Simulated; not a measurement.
# In2O3: the band gap up the ladder of functionals

An exercise on one series of results from a longer session: the logs are not shown, and one member is left open.

The runs shown are made with an electronic-structure code. PAW datasets, plane waves. (Calculated; spin-unpolarised; the phase may be known or hypothetical.)

**The system as given**

The cell was relaxed beforehand with r2SCAN.

The symmetry is C2/m (No. 12, monoclinic); conventional cell a = 12.125 Å, b = 3.305 Å, c = 6.862 Å, β = 106.3°, 13.20 Å³ an atom. Around In lie 6 O at 2.06–2.30 Å; around In lie 4 O at 2.07–2.12 Å; around O lie 3 In at 2.06–2.07 Å; around O lie 4 In at 2.12–2.25 Å; around O lie 3 In at 2.12–2.30 Å.

The structure in full:

```
In O
1.0
     6.05609   -1.65271   -0.28126
     6.05609    1.65271   -0.28126
    -1.62141    0.00000    6.66782
In O
4 6
Direct
  0.35119 0.35119 0.67299
  0.64881 0.64881 0.32701
  0.86688 0.86688 0.17552
  0.13312 0.13312 0.82448
  0.52695 0.52695 0.79686
  0.47305 0.47305 0.20314
  0.83996 0.83996 0.46739
  0.16004 0.16004 0.53261
  0.20689 0.20689 0.14430
  0.79311 0.79311 0.85570
```

The first run:

Input file input.yaml:

```yaml
crystal:
  lattice:
    - [6.0560853981, -1.6527134404, -0.2812582891]
    - [6.0560853981, 1.6527134404, -0.2812582891]
    - [-1.6214149725, 0.0, 6.6678217425]
  atoms:
    - { symbol: In, position: [0.3511917474, 0.3511917474, 0.6729866288] }
    - { symbol: In, position: [0.6488082526, 0.6488082526, 0.3270133712] }
    - { symbol: In, position: [0.8668759565, 0.8668759565, 0.1755239344] }
    - { symbol: In, position: [0.1331240435, 0.1331240435, 0.8244760656] }
    - { symbol: O, position: [0.5269480788, 0.5269480788, 0.796858191] }
    - { symbol: O, position: [0.4730519212, 0.4730519212, 0.203141809] }
    - { symbol: O, position: [0.8399645116, 0.8399645116, 0.4673897125] }
    - { symbol: O, position: [0.1600354884, 0.1600354884, 0.5326102875] }
    - { symbol: O, position: [0.2068884174, 0.2068884174, 0.1442991373] }
    - { symbol: O, position: [0.7931115826, 0.7931115826, 0.8557008627] }
kpoints:
  mp_grid: { grid: [8, 8, 4] }
  band_path:
    path:
      - [[0.0, 0.0, 0.0], [-0.2701728017526, 0.2701728017526, 2.056942865216e-17]]
      - [[-0.7298271982474, -0.2701728017526, 5.312925259986e-17], [-0.5, -0.5, 5.312925259986e-17], [0.0, 0.0, 0.0], [-0.5, -0.5, 0.5], [-0.7398472824247, -0.2601527175753, 0.5]]
      - [[-0.2601527175753, 0.2601527175753, 0.5], [-2.969835227011e-18, -2.969835227011e-18, 0.5], [0.0, 0.0, 0.0]]
      - [[-0.5, 3.735879638509e-17, 0.5], [0.0, 0.0, 0.0], [-0.5, 2.617908346215e-17, 4.129196772939e-17]]
    npoints: 10
hamiltonian:
  xc: pbe
scf:
  occupations: { method: fermi_dirac, width: 0.02 }
  n_extra_bands: 6
output:
  forces: true
  stress: true
  eigenvalues: true
  write_density: true
  write_potential: true
  elf: true
  volumetric_format: npy
```

Run with:

```
> dft run input.yaml --threads 2 --pin off --max-ram 20275MiB --backend cpu --events-out ev --progress --plain --runs-dir out
```

Steps of the session up to this table: PBE band path; r2SCAN; HSE06; PBE+SOC; PBE0.

One table of the session follows, with a row left open; its other results are not shown here.

| level | gap (eV) |
| --- | --- |
| PBE | 0.99 |
| r2SCAN | ? |
| HSE06 | 2.52 |
| PBE+SOC | 0.99 |
| PBE0 | 3.22 |

Q: Estimate the row for r2SCAN from the others.

**Answer.** gap (eV): 1.56. In the column «gap (eV)» it lies between PBE+SOC (0.99) and HSE06 (2.52).

Meshes: PBE 8×8×4, r2SCAN 8×8×4, HSE06 4×4×2, PBE+SOC 8×8×4, PBE0 4×4×2

PBE gives the least gap, 0.99 eV, and PBE0 the largest, 3.22 eV. PBE reaches 39 % of the HSE06 value, and r2SCAN 62 %. PBE0 lies 0.70 eV above HSE06, which differs from it by screening the long-range exchange.

To keep in mind: Warnings in the runs' records: stress scf threshold loose, stress exchange threshold loose.

Timing: 5 timed runs behind this (inputs of 10 atoms) took 17 to 90 s of wall time each (median 47 s), on 2 threads of AMD EPYC 7R13 (Zen 3), plus one NVIDIA H100 GPU for 3 of the runs. For example: PBE band structure, 17 s on 2 threads; r2SCAN single point, 26 s on 2 threads; PBE0 single point, 50 s on one NVIDIA H100 GPU, with 2 threads; HSE06 single point, 90 s on one NVIDIA H100 GPU, with 2 threads. This isn't a like-for-like benchmark. The hosts were shared, and the program was a development build.
